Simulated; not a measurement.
Trial structure of HfAlO, not yet relaxed:

```yaml
crystal:
  lattice:
    - [3.71664, 0.00000, 0.00000]
    - [0.00000, 3.71664, 0.00000]
    - [0.00000, 0.00000, 5.25612]
  atoms:
    - { symbol: Hf, position: [0.50000, 0.50000, 0.25000] }
    - { symbol: Hf, position: [0.50000, 0.50000, 0.75000] }
    - { symbol: Al, position: [0.00000, 0.00000, 0.75000] }
    - { symbol: Al, position: [0.00000, 0.00000, 0.25000] }
    - { symbol: O, position: [0.00000, 0.50000, 0.00000] }
    - { symbol: O, position: [0.50000, 0.00000, 0.50000] }
```

These are results of DFT PBE, scalar-relativistic, plane waves, PAW, not measurements. Settings: cutoff 420 eV, Γ-centred mesh 6×6×4 on the computed 6-atom cell, Gaussian smearing of 0.10 eV; no spin polarisation.

Energies over the elements count from the elements' standard structures at the same level (O₂ as a molecule), with no fitted energy shifts.

Question: What does a single point on this coarse mesh give?

Answer: The pressure is 37.6 GPa (the mean over three directions, positive in compression), the largest force is 0.00 eV/Å (symmetry fixes the atoms), and the energy is −0.13 eV/atom against the elements. The shortest distance is 2.28 Å.

Question: Is it a good guess?

Answer: A rough one: relaxing gains about 0.30 eV/atom (the start's value is from the coarse mesh, so the gain is rough) in 12 ionic steps and ends at −0.42 eV/atom on the finer mesh. The symmetry stays P4_2/mmc (No. 131). The volume per atom grows by 25.2 %, from 12.1 to 15.1 Å³. The shortest distance goes from 2.28 Å (Al–O and Hf–O) to 2.45 Å (Al–O and Hf–O). Conventional cell: a = 3.939 Å, c = 5.856 Å. Hf is surrounded by 4 O at 2.45 Å, 4 Al at 2.79 Å and 2 Hf at 2.93 Å; Al has 4 O at 2.45 Å, 4 Hf at 2.79 Å and 2 Al at 2.93 Å; O is surrounded by 4 Al at 2.45 Å and 4 Hf at 2.45 Å.

The last run used a 10×10×8 mesh (in the run's order of axes) for its 6-atom cell and Gaussian smearing of 0.10 eV. Spin–orbit coupling, which can matter for Hf, is left out. The relaxation can't lower the symmetry of the start, and the grade says only how near the guess is to its own end. A structure relaxed within its symmetry needn't be a true minimum. Another cell of HfAlO relaxed alike, in P4/nmm, lies 0.92 eV/atom lower, so this cell isn't the stable form at this level.

Wall times with 6 atoms in the input, where recorded: PBE single point, 6.6 s; PBE cell relaxation (3 runs), 59 s to 3 min each. They ran on one thread of Arm Neoverse V2 or Intel Xeon Platinum 8259CL (Skylake/Cascade Lake). Launch command: `dft run input.yaml --threads 1 --pin off --max-ram 2048MiB --backend cpu --events-out ev --progress --plain --runs-dir out`. The times give a sense of scale, and aren't a controlled comparison. The hosts were shared with other jobs. The program was a development build.
